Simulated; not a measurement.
Method: DFT PBE, scalar-relativistic, plane waves, PAW. Settings: cutoff 420 eV, Γ-centred meshes spaced at most about 0.3 Å⁻¹, and about 0.25 Å⁻¹ or finer for metals (2π included), Gaussian smearing. No spin polarisation in the final relaxations.

All energies are static (0 K, no zero-point motion).

Two relaxed structures of LuNO:

A.

```cif
data_structure
_symmetry_space_group_name_H-M 'P-6m2'
_symmetry_Int_Tables_number 187
_cell_length_a 3.6297
_cell_length_b 3.6297
_cell_length_c 3.4126
_cell_angle_alpha 90.000
_cell_angle_beta 90.000
_cell_angle_gamma 120.000
_cell_volume 38.94
loop_
_atom_site_label
_atom_site_type_symbol
_atom_site_symmetry_multiplicity
_atom_site_Wyckoff_symbol
_atom_site_fract_x
_atom_site_fract_y
_atom_site_fract_z
_atom_site_occupancy
Lu1 Lu 1 b 0.00000 0.00000 0.50000 1
N1 N 1 e 0.66667 0.33333 0.00000 1
O1 O 1 d 0.33333 0.66667 0.50000 1
```

B.

```cif
data_structure
_symmetry_space_group_name_H-M 'P4/mmm'
_symmetry_Int_Tables_number 123
_cell_length_a 3.1690
_cell_length_b 3.1690
_cell_length_c 3.7701
_cell_angle_alpha 90.000
_cell_angle_beta 90.000
_cell_angle_gamma 90.000
_cell_volume 37.86
loop_
_atom_site_label
_atom_site_type_symbol
_atom_site_symmetry_multiplicity
_atom_site_Wyckoff_symbol
_atom_site_fract_x
_atom_site_fract_y
_atom_site_fract_z
_atom_site_occupancy
Lu1 Lu 1 a 0.00000 0.00000 0.00000 1
N1 N 1 d 0.50000 0.50000 0.50000 1
O1 O 1 c 0.50000 0.50000 0.00000 1
```

Question: Which form is favoured at zero pressure, and by what margin per atom?

Answer: A is lower, by 194 meV/atom. A has space group P-6m2 (No. 187), 13.0 Å³/atom and no gap on its mesh; B has space group P4/mmm (No. 123), 12.6 Å³/atom and no gap. Counting N or O atoms around Lu (for each partner element, those within 1.25 times its shortest distance or 1.15 times the sum of covalent radii, where it is the nearest in units of that sum or under 1.3; a plus sign parts groups by distance over the sum of covalent radii), A has Lu 3+6 and B has Lu 4+8. In A, Lu is surrounded by 3 O at 2.10 Å and 6 N at 2.70 Å; around N lie 6 Lu at 2.70 Å and 6 O at 2.70 Å; O is surrounded by 3 Lu at 2.10 Å and 6 N at 2.70 Å. In B, Lu has 4 O at 2.24 Å and 8 N at 2.93 Å; N is surrounded by 2 O at 1.89 Å; around O lie 2 N at 1.89 Å and 4 Lu at 2.24 Å. Both come from invented guesses. A third cell relaxed alike, in P4/nmm, lies 0.79 eV/atom below the lower of the two.

Cells relaxed within their symmetry can be saddle points.

Cost: 3 of the runs behind this (PBE cell relaxation; inputs of 3 to 6 atoms) took 48 s to 2.2 min of wall time each, on one thread of AMD EPYC 7R43 (Zen 3). Launch command: `dft run input.yaml --threads 1 --pin off --max-ram 2560MiB --backend cpu --events-out ev --progress --plain --runs-dir out`. The hosts were shared with other jobs. The program was a development build.
